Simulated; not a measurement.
## MnSiIr: relaxation step by step

A trial structure of MnSiIr was built thus: random cell by space group and Wyckoff sites (Pmmm, No. 47). Its size is a rough estimate.

```
CELL_PARAMETERS angstrom
2.61432 0.00000 0.00000
0.00000 3.82144 0.00000
0.00000 0.00000 4.63543
ATOMIC_POSITIONS crystal
Mn 0.00000 0.50000 0.00000
Si 0.50000 0.00000 0.50000
Ir 0.00000 0.50000 0.50000
```

Method: DFT PBE, scalar-relativistic, plane waves, PAW. Cutoff 420 eV, Gaussian smearing, Γ-centred meshes. Cell and atoms relax first on a coarse mesh and then on a finer one. In between, the cell is made exact in the group found at 0.06 Å. In metals the finer mesh still leaves noise of several meV/atom or more. The steps can't lower the symmetry of their start. Collinear spin, starting moments Mn 4.0 μB.

Steps on the 6×4×4 mesh (3 atoms, 8 steps). The free energy counts from the last step; the plane-wave basis is renewed at times, which shifts energy and pressure.

```tsv
step	ΔF (meV/atom)	V (Å³/atom)	P (GPa)
1	294.2	15.44	32.91
2	58.5	17.18	10.60
3	7.7	18.20	2.11
4	2.9	18.59	-0.15
5	2.8	18.55	0.01
6	0.1	18.55	0.27
7	0.0	18.60	0.01
8	0.0	18.60	0.00
```

The relaxed structure, after a last relaxation on the converged mesh:

```cif
data_structure
_symmetry_space_group_name_H-M 'Pmmm'
_symmetry_Int_Tables_number 47
_cell_length_a 2.7551
_cell_length_b 3.9400
_cell_length_c 5.1434
_cell_angle_alpha 90.000
_cell_angle_beta 90.000
_cell_angle_gamma 90.000
_cell_volume 55.83
loop_
_atom_site_label
_atom_site_type_symbol
_atom_site_symmetry_multiplicity
_atom_site_Wyckoff_symbol
_atom_site_fract_x
_atom_site_fract_y
_atom_site_fract_z
_atom_site_occupancy
Mn1 Mn 1 e 0.00000 0.50000 0.00000 1
Si1 Si 1 d 0.50000 0.00000 0.50000 1
Ir1 Ir 1 g 0.00000 0.50000 0.50000 1
```

The symmetry stays Pmmm (No. 47). The volume per atom grows by 20.6 %, from 15.4 to 18.6 Å³. The shortest distance goes from 2.32 Å (Si–Ir) to 2.40 Å (Si–Ir). The energy falls by about 0.32 eV/atom (the start's value is from the coarse mesh). Around Mn lie 2 Ir at 2.57 Å and 2 Mn at 2.76 Å; Si is surrounded by 4 Ir at 2.40 Å and 2 Si at 2.76 Å; Ir is surrounded by 4 Si at 2.40 Å, 2 Mn at 2.57 Å and 2 Ir at 2.76 Å.

| Quantity | Value |
| --- | --- |
| Volume per atom | 18.61 Å³ |
| Density | 8.19 g/cm³ |
| Energy over the elements | +0.23 eV/atom |
| Gap on the 16×12×10 mesh of the 3-atom cell | 0 eV (a metal) |
| Net moment per atom | 1.44 μB |
| Moment by site | Mn 3.9 μB |

Energies over the elements count from the elements' standard structures at the same level, with no fitted energy shifts.

The last run used collinear spin and Gaussian smearing of 0.10 eV. Spin–orbit coupling, which can matter for Ir, is left out. Another magnetic order may lie lower. A structure relaxed within its symmetry needn't be a true minimum. In all, the 3 runs took 12 min on 1 thread of Intel(R) Xeon(R) Processor @ 2.50GHz (Skylake/Cascade Lake), with other jobs on the host. Site moments count only spheres around the atoms; the net moment includes the space between them.
